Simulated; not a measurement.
The cell is Ga3BSb4 as one 8-atom ordering (Cm) on the zincblende lattice; cell and atoms were relaxed with r2SCAN. Space group Cm (No. 8), monoclinic; a = 13.863 Å, b = 4.173 Å, c = 7.265 Å, β = 99.7° in the conventional setting, 25.89 Å³ an atom. Around B lie 4 Sb at 2.29–2.45 Å; around Ga lie 4 Sb at 2.64–2.72 Å; around Ga lie 4 Sb at 2.59–2.65 Å; around Ga lie 4 Sb at 2.59–2.64 Å; around Sb lie 2 B at 2.45 Å and 2 Ga at 2.64–2.72 Å; around Sb lie 1 B at 2.33 Å and 3 Ga at 2.65–2.66 Å; around Sb lie 1 B at 2.29 Å and 3 Ga at 2.60–2.61 Å; around Sb lie 4 Ga at 2.59–2.64 Å.

```cif
data_structure
_symmetry_space_group_name_H-M 'Cm'
_symmetry_Int_Tables_number 8
_cell_length_a 13.8630
_cell_length_b 4.1728
_cell_length_c 7.2653
_cell_angle_alpha 90.000
_cell_angle_beta 99.726
_cell_angle_gamma 90.000
_cell_volume 414.24
loop_
_atom_site_label
_atom_site_type_symbol
_atom_site_symmetry_multiplicity
_atom_site_Wyckoff_symbol
_atom_site_fract_x
_atom_site_fract_y
_atom_site_fract_z
_atom_site_occupancy
B1 B 2 a 0.00036 0.00000 0.00286 1
Ga1 Ga 2 a 0.00065 0.50000 0.49907 1
Ga2 Ga 2 a 0.24693 0.50000 0.23851 1
Ga3 Ga 2 a 0.25327 0.00000 0.76286 1
Sb1 Sb 2 a 0.44665 0.00000 0.84150 1
Sb2 Sb 2 a 0.44034 0.50000 0.28367 1
Sb3 Sb 2 a 0.16830 0.00000 0.05753 1
Sb4 Sb 2 a 0.19350 0.50000 0.56400 1
```

The questions ask for values computed with a plane-wave code on this geometry. These are computed values for a non-magnetic cell that may be hypothetical; none is a measurement.

Given (6×6×4 mesh): PBE gives a gap of zero: filled and empty bands touch at Γ–M₂ (0.10 of the way from Γ).

(1) What does PBE+SOC give for the gap (6×6×4 mesh)?

(2) What does r2SCAN give for the gap (6×6×4 mesh)?

(3) What does HSE06 give for the gap (4×4×2 mesh)?

(4) Roughly how does the cost of the HSE06 run (4×4×2) compare with r2SCAN's (6×6×4)?

Answers

(1) With PBE+SOC the bands overlap by 0.01 eV (counted from 1, band 102 peaks at Y₂–Γ (0.90 of the way from Y₂) and band 103 bottoms out at Y₂): no gap.

(2) The r2SCAN gap is direct at Γ: 0.05 eV. (This is within a few times the smearing of 0.02 eV, so the filling near the edges can be smeared.)

(3) The HSE06 gap is direct at Γ: 0.43 eV.

(4) About 9 times as much (40 core-minutes against 5 core-minutes, on 4 threads of Intel(R) Xeon(R) Processor @ 2.50GHz (Skylake/Cascade Lake) (shared host)).

Only the levels marked +SOC include spin-orbit coupling.

Gaps or overlaps of about a tenth of an eV are at the limit of these meshes: between the points read a gap can be smaller or closed.

The meshes of the hybrids are coarse, so their gaps aren't converged to the digits shown.

Gaps under 0.1 eV (r2SCAN) can't be told from a closed one: the bands may be in normal order or already inverted, which a gap's size doesn't show.
